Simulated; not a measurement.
Rocksalt CsCl, relaxed with r2SCAN, was run in a plane-wave code under altered settings. All numbers are computed, without spin polarisation but where a row says otherwise.

```
Cs Cl
1.0
     0.00000    3.50229    3.50229
     3.50229    0.00000    3.50229
     3.50229    3.50229    0.00000
Cs Cl
1 1
Direct
  0.00000 0.00000 0.00000
  0.50000 0.50000 0.50000
```

The base run's other keys:
```yaml
kpoints:
  mp_grid: { grid: [4, 4, 4] }
hamiltonian:
  xc: hse06
scf:
  occupations: { method: fixed }
  n_extra_bands: 4
```

It takes 10 iterations with 1687 plane waves at 420 eV and 8 k points, and leaves a mean stress of +0.21 GPa. The gap over this mesh is 6.170 eV.

Outcomes, with energy and stress as changes against the base:
```
                                 setting    outcome  ΔF (meV/atom)  Δ mean stress (GPa)  gap on the mesh (eV)  iterations
PBE hybrid, exx coeff 0.5, omega 0.5 1/Å  converged              –                 -0.2                 6.213          11
   PBE hybrid, exx coeff 0.2, unscreened  converged              –                  0.0                 6.511           9
        scf.exx.singularity: regularized  converged           -0.2                  0.0                 6.170          10
                    hamiltonian.xc: pbe0  converged              –                  0.0                 6.912          11
magnetization.initial_magnetization: 2.0    refused              –                    –                     –           –
```
A dash marks a value that wasn't obtained or can't be compared. Stress is positive in compression.

- PBE hybrid, exx coeff 0.5, omega 0.5 1/Å. That is 50 % exact exchange, screened with ω = 0.5 1/Å, against HSE06's 25 % screened at 0.208 1/Å. The mean stress moves by -0.2 GPa and the gap on the mesh by +0.043 eV (to 6.213). Totals of different functionals aren't comparable.
- PBE hybrid, exx coeff 0.2, unscreened. That is 20 % exact exchange, at all ranges, against HSE06's 25 % screened at 0.208 1/Å. The mean stress moves by 0.0 GPa and the gap on the mesh by +0.341 eV (to 6.511). Totals of different functionals aren't comparable.
- hamiltonian.xc: pbe0. The mean stress moves by 0.0 GPa and the gap on the mesh by +0.743 eV (to 6.912). It's another functional on the same cell, so totals aren't comparable.
- magnetization.initial_magnetization: 2.0. The input is refused before any iteration. Error: inconsistent input (scf.occupations.method, magnetization): a σ = 0 step fill (method: fixed, or a smearing width below the step floor) with no hard lock on the total moment puts the same N_el/2 bands in each spin channel, which gives a total moment of zero, but the starting moments sum to +2.0000 μB […]

Within 1 meV an atom, 0.1 GPa and 0.005 eV of the base stay: scf.exx.singularity: regularized.

Spin-orbit coupling is left out.

The stress of a hybrid is loosely converged in these runs.

The meshes of the hybrids are coarse, so their gaps aren't converged to the digits shown.

Run times: 5 of the runs behind this (inputs of 2 atoms) needed 53 to 55 s of wall time each (median 54 s), on 4 threads (processor not recorded). For example: HSE06 single point, 54 s. Launch command: `dft run input.yaml --threads 4 --pin off --max-ram 3686MiB --backend cpu --events-out ev --progress --plain --runs-dir out`. The program was a development build.
